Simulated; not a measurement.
**MgBr$_{2}$: reading a single point**

```
Mg Br
1.0
     3.69311    0.00046    0.00021
    -1.84616    3.19938   -0.00048
     0.00036   -0.00071    6.14363
Mg Br
1 2
Direct
  0.97745 0.01491 0.94242
  0.17346 0.57222 0.23817
  0.70117 0.37938 0.82709
```

Level: r2SCAN, no spin polarisation; 500 eV; 6×6×3 (shifted by 0, 0, 0.5 steps) mesh; fermi-dirac occupations (width 0.0413 eV); the program, fixed geometry.

Problem. Describe some of the short contacts.

Solution. Mg–Br at 2.16 Å: least valence density 0.43 e/Å³ and ELF 0.19 there. Br–Br at 2.95 Å: least valence density 0.23 e/Å³ and ELF 0.14 there, a closed-shell (ionic or weak) contact. Both are smooth PAW fields, read partly inside the augmentation spheres.

Problem. Where is the largest force?

Solution. The largest is on Br3: 6.28 eV/Å, components (-2.61, -1.77, -5.43). It makes 121° with the line to a nearest neighbour, Mg1 at 2.16 Å.

Problem. Metal or insulator? Give the gap.

Solution. The gap on the k mesh is 3.95 eV; the mesh may miss the band edges, so the true gap of this level can be smaller.

Problem. Which element gives electrons and which takes them?

Solution. Bader charges in e: Mg +1.69, Br -0.87 to -0.82. In the mean Mg gives up most and Br takes most.

Problem. What does the stress say?

Solution. The pressure is 20.1 GPa (compression positive), so with the atoms held at these fractions the cell would first expand; the forces are large, so a full relaxation may end otherwise. The principal stresses 6.2, 24.7, 29.4 GPa differ, so its shape would change too.

Origin: a cell with some sites substituted, so it need not be a known compound. Caveats: an odd or shifted mesh can miss the band edges, so this level's true gap may be smaller; atoms or cell far from equilibrium.

Time and hardware: the run behind this (3 atoms in its input) took 32 s on 2 threads (processor not recorded). The program was a development build.
